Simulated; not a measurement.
Computed with DFT PBE, scalar-relativistic, plane waves, PAW. Each cell gets a short relaxation within its symmetry: 420 eV, a coarse mesh through Γ, smearing of 0.15 eV, at most 16 steps to 0.08 eV/Å and 0.8 GPa. Magnetic atoms start with parallel moments. Energies are free energies per atom, good to about 0.1 eV/atom between metallic cells, end volumes are rough, and groups of ends are read at 0.1 Å.

Two trial cells of Ca3CrSe4, not yet relaxed:

A.

```
Ca Cr Se
1.0
     4.60819    0.00000    0.00000
     0.00000    4.60819    0.00000
     0.00000    0.00000    9.40153
Ca Cr Se
3 1 4
Direct
  0.00000 0.00000 0.72421
  0.00000 0.00000 0.27579
  0.50000 0.50000 0.00000
  0.00000 0.00000 0.00000
  0.50000 0.00000 0.50000
  0.00000 0.50000 0.50000
  0.50000 0.00000 0.00000
  0.00000 0.50000 0.00000
```

B.

```
Ca Cr Se
1.0
     3.83164   -5.42070    0.00000
     3.83164    5.42070    0.00000
     0.00000    0.00000    3.83807
Ca Cr Se
3 1 4
Direct
  0.50000 0.50000 0.00000
  0.00000 0.50000 0.50000
  0.50000 0.00000 0.50000
  0.00000 0.00000 0.00000
  0.25318 0.74682 0.00000
  0.74407 0.74407 0.50000
  0.25593 0.25593 0.50000
  0.74682 0.25318 0.00000
```

Question: Which is lower as given, and which after relaxing?

Answer: As given, B is lower by 1.10 eV/atom. Relaxed, B is lower by 0.63 eV/atom, so the order holds. A goes from P4/mmm at 25.0 Å³/atom to P4/mmm at 33.2 Å³/atom and gains 0.74 eV/atom. B goes from Cmmm at 19.9 Å³/atom to Cmmm at 24.4 Å³/atom and gains 0.27 eV/atom. The closest pair in A goes from Ca–Se and Cr–Se at 2.30 Å to Ca–Se and Cr–Se at 2.64 Å. The closest pair in B goes from Ca–Se at 2.68 Å to Cr–Se at 2.78 Å. At the end: counting Se atoms around Ca and Cr (those within 1.25 times the shortest such distance or 1.15 times the sum of covalent radii), A has Ca 4, Cr 4 and B has Ca 6, Cr 6.

No Hubbard U is applied to the 3d shell of Cr. Other magnetic orders may lie lower.

Of two of the runs behind this (PBE cell relaxation; inputs of 8 atoms), the shorter needed 71 s of wall time and the longer 2.9 min, on one thread of Intel Xeon at 2.7 GHz. Launch command: `dft run input.yaml --threads 1 --pin off --max-ram 2560MiB --backend cpu --events-out ev --progress --plain --runs-dir out`. The hosts were shared, and the program was a development build.
